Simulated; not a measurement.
# AlAs: bands on a fine mesh, and optics

Aim: levels on a fine mesh, and what follows from them: optical spectra of independent particles, band edges or the Fermi surface. Runs: unnamed-code LAPW in place of Elk (LAPW).

Program: the unnamed code. Level of theory: DFT LDA, all-electron LAPW, scalar-relativistic unless said. These are calculated values, not measurements.

## 1. Starting point

Symmetry: F-43m, No. 216, cubic system. The conventional cell has a = 5.661 Å, b = 5.661 Å, c = 5.661 Å, α = 90.00°, β = 90.00°, γ = 90.00°. Al (site symmetry -43m) has 4 As at 2.45 Å as nearest neighbours. Around As (site symmetry -43m) lie 4 Al at 2.45 Å.

Structure file:

```cif
data_structure
_symmetry_space_group_name_H-M 'F-43m'
_symmetry_Int_Tables_number 216
_cell_length_a 5.6608
_cell_length_b 5.6608
_cell_length_c 5.6608
_cell_angle_alpha 90.000
_cell_angle_beta 90.000
_cell_angle_gamma 90.000
_cell_volume 181.40
loop_
_atom_site_label
_atom_site_type_symbol
_atom_site_symmetry_multiplicity
_atom_site_Wyckoff_symbol
_atom_site_fract_x
_atom_site_fract_y
_atom_site_fract_z
_atom_site_occupancy
Al1 Al 4 a 0.00000 0.00000 0.00000 1
As1 As 4 c 0.25000 0.25000 0.25000 1
```

Cartesian axes are those of the input's lattice vectors. The structure goes back to a database entry.

## 2. unnamed-code LAPW in place of Elk, fine mesh, LAPW

input.yaml reads:

```yaml
crystal:
  lattice:
    - [0.0, 2.8304, 2.8304]
    - [2.8304, 0.0, 2.8304]
    - [2.8304, 2.8304, 0.0]
  atoms:
    - { symbol: Al, position: [0.0, 0.0, 0.0] }
    - { symbol: As, position: [0.75, 0.75, 0.75] }
kpoints:
  mp_grid: { grid: [8, 8, 8] }
scf:
  occupations: { method: fixed }
hamiltonian:
  xc: lda
  pseudopotentials: { kind: all_electron, lapw: { basis_error: 0.001 } }
output:
  forces: true
  stress: true
  eigenvalues: true
  eigenstates:
    nscf_kmesh: { grid: [16, 16, 16] }
    de_dk: true
    e_range: [-9, 11.35105]
  optics:
    e_range: [0, 25]
    de: 0.2
    sigma: 0.15
    bands: { spectra_wanted_up_to: 25 }
    nscf_kmesh: { grid: [16, 16, 16] }
checkpoint:
  write: ck
  write_wavefunctions: false
```

On the command line:

```bash
> dft run input.yaml --threads 1 --pin off --max-ram 3072MiB --backend cpu --events-out ev --progress --plain --runs-dir out
```

## 3. unnamed-code LAPW in place of Elk, band extrema, LAPW

input.yaml reads:

```yaml
crystal:
  lattice:
    - [0.0, 2.8304, 2.8304]
    - [2.8304, 0.0, 2.8304]
    - [2.8304, 2.8304, 0.0]
  atoms:
    - { symbol: Al, position: [0.0, 0.0, 0.0] }
    - { symbol: As, position: [0.75, 0.75, 0.75] }
kpoints:
  mp_grid: { grid: [8, 8, 8] }
scf:
  occupations: { method: fixed }
hamiltonian:
  xc: lda
  pseudopotentials: { kind: all_electron, lapw: { basis_error: 0.001 } }
output:
  eigenstates:
    kpoints:
      - [0.0, -0.5, -0.5]
      - [0.0, -0.497747639, -0.497747639]
      - [0.0, -0.495495278, -0.495495278]
      - [0.0, -0.490990557, -0.490990557]
      - [0.002252361, -0.5, -0.497747639]
      - [0.004504722, -0.5, -0.495495278]
      - [0.009009443, -0.5, -0.490990557]
      - [0.002252361, -0.497747639, -0.5]
      - [0.004504722, -0.495495278, -0.5]
      - [0.009009443, -0.490990557, -0.5]
      - [0.00159266, -0.49840734, -0.496814681]
      - [0.003185319, -0.496814681, -0.493629362]
      - [0.006370638, -0.493629362, -0.487258723]
      - [0.003185319, -0.49840734, -0.49840734]
      - [0.006370638, -0.496814681, -0.496814681]
      - [0.012741277, -0.493629362, -0.493629362]
      - [0.002600802, -0.497399198, -0.497399198]
      - [0.005201604, -0.494798396, -0.494798396]
      - [0.010403209, -0.489596791, -0.489596791]
      - [-0.000919522, -0.500919522, -0.498160955]
      - [-0.001839045, -0.501839045, -0.49632191]
      - [-0.00367809, -0.50367809, -0.492643821]
      - [0.0, 0.0, 0.0]
      - [0.0, 0.002252361, 0.002252361]
      - [0.0, 0.004504722, 0.004504722]
      - [0.0, 0.009009443, 0.009009443]
      - [0.002252361, 0.0, 0.002252361]
      - [0.004504722, 0.0, 0.004504722]
      - [0.009009443, 0.0, 0.009009443]
      - [0.002252361, 0.002252361, 0.0]
      - [0.004504722, 0.004504722, 0.0]
      - [0.009009443, 0.009009443, 0.0]
      - [0.00159266, 0.00159266, 0.003185319]
      - [0.003185319, 0.003185319, 0.006370638]
      - [0.006370638, 0.006370638, 0.012741277]
      - [0.002600802, 0.002600802, 0.002600802]
      - [0.005201604, 0.005201604, 0.005201604]
      - [0.010403209, 0.010403209, 0.010403209]
      - [-0.000919522, -0.000919522, 0.001839045]
      - [-0.001839045, -0.001839045, 0.00367809]
      - [-0.00367809, -0.00367809, 0.007356179]
      - [0.0, 0.0, -0.5]
      - [0.0, 0.002252361, -0.497747639]
      - [0.0, 0.004504722, -0.495495278]
      - [0.0, 0.009009443, -0.490990557]
      - [0.002252361, 0.0, -0.497747639]
      - [0.004504722, 0.0, -0.495495278]
      - [0.009009443, 0.0, -0.490990557]
      - [0.002252361, 0.002252361, -0.5]
      - [0.004504722, 0.004504722, -0.5]
      - [0.009009443, 0.009009443, -0.5]
      - [0.00159266, 0.00159266, -0.496814681]
      - [0.003185319, 0.003185319, -0.493629362]
      - [0.006370638, 0.006370638, -0.487258723]
      - [-0.00159266, 0.00159266, -0.5]
      - [-0.003185319, 0.003185319, -0.5]
      - [-0.006370638, 0.006370638, -0.5]
      - [0.002600802, 0.002600802, -0.497399198]
      - [0.005201604, 0.005201604, -0.494798396]
      - [0.010403209, 0.010403209, -0.489596791]
      - [-0.000919522, -0.000919522, -0.498160955]
      - [-0.001839045, -0.001839045, -0.49632191]
      - [-0.00367809, -0.00367809, -0.492643821]
      - [0.0, 0.0, 0.0]
      - [0.0, 0.002252361, 0.002252361]
      - [0.0, 0.004504722, 0.004504722]
      - [0.0, 0.009009443, 0.009009443]
      - [0.002252361, 0.0, 0.002252361]
      - [0.004504722, 0.0, 0.004504722]
      - [0.009009443, 0.0, 0.009009443]
      - [0.002252361, 0.002252361, 0.0]
      - [0.004504722, 0.004504722, 0.0]
      - [0.009009443, 0.009009443, 0.0]
      - [0.00159266, 0.00159266, 0.003185319]
      - [0.003185319, 0.003185319, 0.006370638]
      - [0.006370638, 0.006370638, 0.012741277]
      - [0.002600802, 0.002600802, 0.002600802]
      - [0.005201604, 0.005201604, 0.005201604]
      - [0.010403209, 0.010403209, 0.010403209]
      - [-0.000919522, -0.000919522, 0.001839045]
      - [-0.001839045, -0.001839045, 0.00367809]
      - [-0.00367809, -0.00367809, 0.007356179]
    de_dk: true
    e_range: [-3, 4.349853734279]
checkpoint:
  read: ck
  post_process_only: true
```

(Steps that only read results are left out.)

Q: Predict the outcome of this session. Wanted: gap; least direct gap; ε∞; strongest local maximum of Im εxx; peak of the loss function along x.

As calculated:

| quantity | value |
| --- | --- |
| gap (LAPW) | 1.35 eV |
| least direct gap | 1.84 eV |
| ε∞ (xx, yy, zz) | 10.33, 10.33, 10.33 |
| strongest local maximum of Im εxx | 4.2 eV |
| peak of the loss function along x | 16.2 eV |

In words: The gap is 1.35 eV, indirect; absorption without phonons starts at 1.84 eV. It is a Kohn-Sham gap, and the spectra are not shifted. A measured gap of AlAs is 2.363 eV (indirect; 295 K; a printed reference work, data compilation); the calculated 1.35 eV misses it by -42.9 %. The calculation has no temperature and no spin-orbit coupling. The spectra hold no excitons and no local fields. Cautions: no spin-orbit coupling on heavy atoms; semilocal gaps are low, and what follows the gap (onsets, screening, light masses) shifts with it.

**Sources of the measured values.**

From a printed reference work, data compilation, for a bulk crystal of AlAs at 295 K: band gap 2.363 eV (indirect).

Of two timed runs behind this (inputs of 2 atoms), the shorter took 17 s of wall time and the longer 2.3 min, on one thread of Arm Neoverse V1. Of these: LDA band structure, 2.3 min. The hosts were shared with other jobs. The unnamed code was a development build.
